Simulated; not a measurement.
KBr in the NiAs structure, relaxed with r2SCAN: space group P6_3/mmc (No. 194), hexagonal; a = 4.559 Å, c = 8.020 Å in the conventional setting, 36.09 Å³ an atom. K is surrounded by 6 Br at 3.31 Å; Br is surrounded by 6 K at 3.31 Å. The primitive cell holds 4 atoms in 144.38 Å³. Note: simulated data, non-magnetic, for a generated structure that need not be the stable one.

Computed values: PBE gives a gap of 4.35 eV and PBE0 (25 % exact exchange) 6.23 eV; one over PBE's mean ε∞ is 0.392. HSE06 (6×6×2) gives a least gap of 5.52 eV, direct. PBEsol's static dielectric constant, on its own cell and averaged over directions, is 5.4.

**Taking the gap as linear in the share of unscreened exchange, estimate the gap of the hybrid whose share is 1/ε∞.** The slope is (6.23 − 4.35)/0.25 = 7.52 eV per unit share, so E_g ≈ 4.35 + 7.52 × 0.392 = 7.30 eV. The run with that share gives 7.32 eV (6×6×2 mesh), +0.02 eV from the straight line.

**At what wavelength does absorption set in by HSE06, excitons left aside?** λ = 1239.84 eV nm/E: 225 nm for the least gap. That lies in the ultraviolet, so by this gap the crystal is transparent to visible light.

**As a gate dielectric 2.5 nm thick, what equivalent oxide thickness and capacitance would it have, with 3.9 for amorphous SiO₂?** EOT = t × 3.9/κ = 2.5 × 3.9/5.4 = 1.81 nm; C/A = ε₀κ/t = 8.854 × 5.4/2.5 = 19.1 fF/µm². This takes the ideal crystal's mean κ, without interface layers.

The runs are scalar-relativistic, without spin-orbit coupling.

The meshes of the hybrids are coarse, so their gaps aren't converged to the digits shown.

Cost: 10 timed runs behind this needed 6.5 s to 5.7 min of wall time each (median 70 s), on 2 threads of Intel Xeon at 2.5 GHz (Skylake/Cascade Lake). For example: PBE band structure (4 atoms), 12 s; PBE relaxation (4 atoms), 20 s; PBEsol relaxation (4 atoms), 23 s; PBEsol phonon run, 2.4 min; HSE06 single point (4 atoms), 4.4 min; PBE0 single point (4 atoms), 5 min. This isn't a like-for-like benchmark. The hosts were shared, so the times are rough. The program was a development build.
